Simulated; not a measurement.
This run works on a generated trial structure, not on a known crystal.

Input and command of a plane-wave DFT calculation:

```yaml
crystal:
  lattice:
    - [3.49920489, 0.0, 0.0]
    - [-0.44840993, 4.25034362, 0.0]
    - [-0.32530471, -1.49944153, 5.60631056]
  atoms:
    - { symbol: Lu, position: [0.8280297, 0.12034641, 0.77641639] }
    - { symbol: Lu, position: [0.1719703, 0.87965359, 0.22358361] }
    - { symbol: H, position: [0.5, 0.5, 0.5] }
    - { symbol: H, position: [0.20941312, 0.81903643, 0.64805377] }
    - { symbol: H, position: [0.79058688, 0.18096357, 0.35194623] }
    - { symbol: H, position: [0.0, 0.0, 0.0] }
basis:
  ecutwfc: 420
kpoints:
  mp_grid: { grid: [5, 4, 3] }
hamiltonian:
  xc: pbe
scf:
  occupations: { method: gaussian, width: 0.2 }
  lower_state_search: "off"
output:
  forces: true
  stress: true
  eigenvalues: true
relax:
  adjacent_minimum: "off"
  f_tol: 0.08
  max_steps: 16
  cell: { stress_tol: 0.8 }
```

```bash
dft run input.yaml --threads 1 --pin off --max-ram 2560MiB --backend cpu --events-out ev --progress --plain --runs-dir out
```

Processor: Intel(R) Xeon(R) Processor @ 2.50GHz (Skylake/Cascade Lake), 1 thread, on a host shared with other jobs.

Question: How long does it run, and how much memory does it take?

Answer: About 4.7 min, peak memory 0.41 GiB. It solves 33 bands at 31 k points (after reduction by symmetry) with about 1197 plane waves (on the last cell), in 118 SCF iterations over 14 ionic steps.
